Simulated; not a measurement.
**Notes on Co$_{2}$B$_{4}$Mo**

```
CELL_PARAMETERS angstrom
2.97563 0.00000 0.00000
-1.42828 -6.36339 0.00000
0.00000 0.00000 12.91081
ATOMIC_POSITIONS crystal
Co 0.15847 0.47106 0.16791
Co 0.82533 0.65312 0.01408
Mo 0.50892 0.08475 0.21014
B 0.36103 0.81850 0.12093
B 0.64853 0.28965 0.08236
B 0.95472 0.96534 0.12091
B 0.10022 0.19630 0.08970
```

Method: r2SCAN, no spin polarisation; PAW, plane waves to 500 eV, 6×3×1 Γ-centred mesh, fermi-dirac occupations (width 0.1 eV), atoms fixed.

**Charges.** Bader charges in e: Co +0.14 to +0.29, B -0.58 to +0.37, Mo +0.62. In the mean Mo gives up most and B takes most, against the order of Pauling's electronegativities.
**Formation energy.** 1.29 eV an atom against the elements' usual phases (free molecules for gases, crystals otherwise, with no correction for O₂ or N₂), so at this geometry it isn't bound against them. Relaxing would lower it.
**Forces.** The largest is on B6: 7.20 eV/Å, components (-1.17, 6.95, -1.46). It makes 152° with the line to a nearest neighbour, B7 at 1.53 Å, pointing away from it.
**Electronic structure.** It is a metal, with about 8 states/eV a cell as the mean within 0.25 eV of the Fermi level, mostly Co d (68 %) and Mo d (13 %).

Origin: a slab in vacuum, so it need not be a known compound. Caveats: the exchange-correlation potential is rough where the density is thin; no spin polarisation, so a magnetic state may lie lower; the k mesh is coarse if the cell is a metal; atoms or cell far from equilibrium; stress is the mean over slab and vacuum.

The run behind this (7 atoms in its input) needed 3 min of wall time on 2 threads (processor not recorded). The program was a development build.
